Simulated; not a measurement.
The calculation used DFT PBE, scalar-relativistic, plane waves, PAW. All cells share a 420 eV cutoff and Γ-centred k meshes spaced at most about 0.3 Å⁻¹ (about 0.25 or finer for metals, 2π included). No spin polarisation in the final relaxations.

These are static total energies at zero pressure.

Compare these two cells of Mg2ZnTe3, each relaxed at this level.

A.

```
Mg Zn Te
1.0
     7.27576    0.00000    0.00000
    -3.63788    6.30099    0.00000
     0.00000    0.00000    4.16564
Mg Zn Te
2 1 3
Direct
  0.33333 0.66667 0.00000
  0.66667 0.33333 0.00000
  0.00000 0.00000 0.00000
  0.50000 0.00000 0.50000
  0.50000 0.50000 0.50000
  0.00000 0.50000 0.50000
```

B.

```
Mg Zn Te
1.0
     7.75321    0.00000    0.00000
    -3.87661    6.71448    0.00000
     0.00000    0.00000    6.99306
Mg Zn Te
4 2 6
Direct
  0.66667 0.33333 0.99535
  0.33333 0.66667 0.00465
  0.33333 0.66667 0.49535
  0.66667 0.33333 0.50465
  0.00000 0.00000 0.00000
  0.00000 0.00000 0.50000
  0.16532 0.33065 0.75000
  0.66935 0.83468 0.75000
  0.16532 0.83468 0.75000
  0.83468 0.66935 0.25000
  0.33065 0.16532 0.25000
  0.83468 0.16532 0.25000
```

**Question.** Which would you expect to be lower, and how large is the difference?

**Answer.** A is lower, by 32 meV/atom. A has space group P6/mmm (No. 191), 31.8 Å³/atom and no gap on its mesh; B has space group P6_3/mmc (No. 194), 30.3 Å³/atom and no gap. Counting Te atoms around Mg and Zn (those within 1.25 times the shortest such distance or 1.15 times the sum of covalent radii, 1.27 where that leaves under three; the shortest distance is added where it exceeds 1.18 times the sum of covalent radii), A has Mg 6, Zn 12 from 4.2 Å and B has Mg 3, Zn 6. The lower one is the more open, so pressure narrows the difference. Both come from invented guesses. A third cell relaxed alike, in P-3m1, lies 0.46 eV/atom below the lower of the two.

These runs have no spin–orbit coupling, which can matter for Te. Zn atoms have no neighbour within bonding distance in P6/mmm, so such a cell has in effect fallen apart. Cells relaxed within their symmetry can be saddle points.

Cost: 3 of the runs behind this (PBE cell relaxation; inputs of 6 to 12 atoms) took 3.4 to 5.8 min of wall time each, on one thread of AMD EPYC (Zen 3). Launch command: `dft run input.yaml --threads 1 --pin off --max-ram 2560MiB --backend cpu --events-out ev --progress --plain --runs-dir out`. The hosts were shared with other jobs. The program was a development build.
